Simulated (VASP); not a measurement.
# Rh, energy at fixed spin moment: which settings are enough?

Rh, Fm-3m (no. 225), 1 atom in the cell. PBE, fixed spin moment; PAW potentials Rh_pv (PBE set). VASP 6.6.1.

Wanted: energies at fixed moments within 2 meV/atom; moment left free within 0.03 muB per cell.

POSCAR:
```
Rh
1.0
    0.0000000000      1.8978500000      1.8978500000
    1.8978500000      0.0000000000      1.8978500000
    1.8978500000      1.8978500000      0.0000000000
Rh
1
Direct
    0.0000000000      0.0000000000      0.0000000000
```

The series start from Electronic algorithm: Normal; Cutoff (eV): 400; Smearing: MP 0.1; k-point spacing (1/Å): 0.24. Each series keeps the choices made before it, and each single choice may use up half of a tolerance. Times cover all steps of a run.

## Electronic algorithm

| Electronic algorithm | Energies at fixed moments, largest deviation (meV/atom) | Moment left free (muB per cell) |
|---|---|---|
| Normal | 0.0 | 0.000 |
| Fast | 0.0 | 0.000 |

Chosen: Normal.

## Cutoff (eV)

| Cutoff (eV) | Energies at fixed moments, largest deviation (meV/atom) | Moment left free (muB per cell) | Time (s) |
|---|---|---|---|
| 300 | 0.7 | 0.000 | 43 |
| 350 | 0.3 | 0.000 | 42 |
| 400 | 0.1 | 0.000 | 62 |
| 450 | 0.0 | 0.000 | 60 |
| 520 | 0.0 | 0.000 | 59 |
| 600 (reference) | 0.0 | 0.000 | 66 |

Chosen: 300, the loosest value from which every tighter one stays within half of the tolerance.

## Smearing

| Smearing | Energies at fixed moments, largest deviation (meV/atom) | Moment left free (muB per cell) | Time (s) |
|---|---|---|---|
| MP 0.2 | 17.1 | 0.000 | 45 |
| MP 0.1 | 17.8 | 0.000 | 43 |
| MP 0.05 | 17.3 | -0.001 | 43 |
| tetrahedron (reference) | 0.0 | 0.000 | 47 |

Chosen: tetrahedron; the one before it in the list is off by more than half of the tolerance.

## k-point spacing (1/Å)

| k-point spacing (1/Å) | Energies at fixed moments, largest deviation (meV/atom) | Moment left free (muB per cell) | Time (s) |
|---|---|---|---|
| 0.4 | 31.5 | 0.000 | 30 |
| 0.3 | 19.2 | 0.000 | 40 |
| 0.24 | 7.9 | 0.000 | 47 |
| 0.19 | 3.2 | 0.000 | 71 |
| 0.15 | 1.7 | 0.000 | 105 |
| 0.12 (reference) | 0.0 | 0.000 | 156 |

Chosen: 0.12; the next looser run is off by more than half of the tolerance, so convergence isn't shown beyond this value.

## All choices together

| Input | Energies at fixed moments, largest deviation (meV/atom) | Moment left free (muB per cell) | Time (s) |
|---|---|---|---|
| default cutoff, precision and threshold on a coarse mesh (naive) | 70.7 | 0.000 | 9.0 |
| chosen settings | 0.6 | 0.000 | 156 |
| reference settings throughout | 0.0 | 0.000 | 263 |

The chosen settings stay within the tolerance of the reference run, but the reference itself isn't shown to be converged in: k-point spacing (1/Å).

Values of the reference run: Energies at fixed moments: 0, 8.466, 34.48, 73.48, 127.2, 193.6 meV/atom, against the smallest moment.

## The input

INCAR.step1:
```
SYSTEM = Rh
PREC = Accurate
ENCUT = 300
EDIFF = 1E-7
NELM = 200
ALGO = Normal
ISMEAR = -5
SIGMA = 0.05
LREAL = .False.
LASPH = .True.
LMAXMIX = 4
LORBIT = 11
LWAVE = .False.
LCHARG = .False.
GGA = PE
ISPIN = 2
ISIF = 2
NUPDOWN = 0.0
MAGMOM = 0
```

INCAR.step2, as INCAR.step1 but for:
```
- NUPDOWN = 0.0
- MAGMOM = 0
+ NUPDOWN = 0.21
+ MAGMOM = 0.208
```

INCAR.step3 to INCAR.step6 change the same tags again: MAGMOM = 0.416, 0.624, 0.832, 1.04; NUPDOWN = 0.42, 0.62, 0.83, 1.04.

INCAR.step7, as INCAR.step6 but for:
```
- NUPDOWN = 1.04
```

KPOINTS:
```
Automatic mesh
0
Gamma
  24 24 24
  0 0 0
```

Commands (each step's output is kept before the next begins):
```
cat potpaw_PBE.64/Rh_pv/POTCAR > POTCAR
cp INCAR.step1 INCAR
mpirun -np 4 vasp_std > vasp.out
rm WAVECAR CHG
cp INCAR.step2 INCAR
mpirun -np 4 vasp_std > vasp.out
rm WAVECAR CHG
cp INCAR.step3 INCAR
mpirun -np 4 vasp_std > vasp.out
rm WAVECAR CHG
cp INCAR.step4 INCAR
mpirun -np 4 vasp_std > vasp.out
rm WAVECAR CHG
cp INCAR.step5 INCAR
mpirun -np 4 vasp_std > vasp.out
rm WAVECAR CHG
cp INCAR.step6 INCAR
mpirun -np 4 vasp_std > vasp.out
rm WAVECAR CHG
cp INCAR.step7 INCAR
mpirun -np 4 vasp_std > vasp.out
```

Limits: Smearing was compared on the starting mesh, so part of its differences there is mesh error.

The chosen input took VASP 6.6.1 156 s on 4 cores (Intel Xeon Platinum 8259CL @ 2.50GHz (Skylake/Cascade Lake)), a shared host.
